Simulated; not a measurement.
**Pressure against volume in TlPtN**

The cell was found from a structure generator's guess, not taken from experiment.

Theory: DFT PBE, scalar-relativistic, plane waves, PAW. The final run on the 6-atom cell used 420 eV, a Γ-centred 8×8×4 mesh, 0.10 eV smearing and no spin polarisation.

```cif
data_structure
_symmetry_space_group_name_H-M 'P4/mmm'
_symmetry_Int_Tables_number 123
_cell_length_a 4.1550
_cell_length_b 4.1550
_cell_length_c 7.7208
_cell_angle_alpha 90.000
_cell_angle_beta 90.000
_cell_angle_gamma 90.000
_cell_volume 133.30
loop_
_atom_site_label
_atom_site_type_symbol
_atom_site_symmetry_multiplicity
_atom_site_Wyckoff_symbol
_atom_site_fract_x
_atom_site_fract_y
_atom_site_fract_z
_atom_site_occupancy
Tl1 Tl 2 g 0.00000 0.00000 0.79615 1
Pt1 Pt 2 h 0.50000 0.50000 0.16701 1
N1 N 2 h 0.50000 0.50000 0.42620 1
```

The cell was set to several volumes, with shape and atoms relaxed at each where symmetry leaves them free. Pressure is positive in compression, and energies count from the lowest row. No row has a gap on its mesh.

| row | V (Å³/atom) | P (GPa) | ΔE (meV/atom) |
| --- | --- | --- | --- |
| 1 | 19.550 | 9.60 | 68.9 |
| 2 | 20.217 | 6.41 | 35.9 |
| 3 | 20.883 | ? | ? |
| 4 | 21.549 | 1.71 | 3.4 |
| 5 | 22.216 | -0.01 | 0.0 |
| 6 | 22.882 | -1.38 | 3.1 |
| 7 | 23.549 | -2.45 | 11.2 |
| 8 | 24.438 | -3.48 | 27.9 |

Question: Find B = −V·ΔP/ΔV from rows 4 and 6 and from rows 1 and 2, and from the two its slope B′ and its value B0 at zero pressure.

Answer: Rows 4 and 6 give −(21.549 + 22.882)/2 × (-1.38 − (1.71))/(22.882 − 21.549) = 51.5 GPa at a mean pressure of 0.17 GPa. Rows 1 and 2 give −(19.550 + 20.217)/2 × (6.41 − (9.60))/(20.217 − 19.550) = 95.1 GPa at a mean pressure of 8.00 GPa. So B′ = (95.1 − 51.5)/(8.00 − (0.17)) = 5.57 and B0 = 51.5 − 5.57 × (0.17) = 50.6 GPa. A third-order Birch–Murnaghan fit to all the energies gives B0 = 50.6 GPa and B′ = 6.3.

Question: Estimate the pressure and energy of row 3.

Answer: From row 5, V0 = 22.216 × (1 + (-0.01)/50.6) = 22.212 Å³/atom. Murnaghan's form P = (B0/B′)·[(V0/V)^B′ − 1] gives (50.6/5.57) × [(22.212/20.883)^5.57 − 1] = 3.73 GPa; the computed pressure is 3.82 GPa, so the estimate is off by -0.09 GPa. The work of compression from row 4, with the mean of the two pressures, gives ΔE = 3.4 + (3.73 + 1.71)/2 × (21.549 − 20.883)/160.2 × 1000 = 14.7 meV/atom (1 eV/Å³ = 160.2 GPa); the computed value is 14.8 meV/atom.

Spin–orbit coupling, which can matter for Pt and Tl, is left out. All volumes keep the k mesh of the relaxed cell. A structure relaxed within its symmetry needn't be a true minimum.

Wall-clock times with 6 atoms in the input, where recorded: PBE fixed-volume relaxation (7 runs), 99 s to 1.9 min each; PBE cell relaxation (2 runs), 2 to 2.2 min each. They ran on one thread of Arm Neoverse V1. Launch command: `dft run input.yaml --threads 1 --pin off --max-ram 2560MiB --backend cpu --events-out ev --progress --plain --runs-dir out`. The times give a sense of scale, and aren't a controlled comparison. The hosts were shared, so the times are rough. The program was a development build.
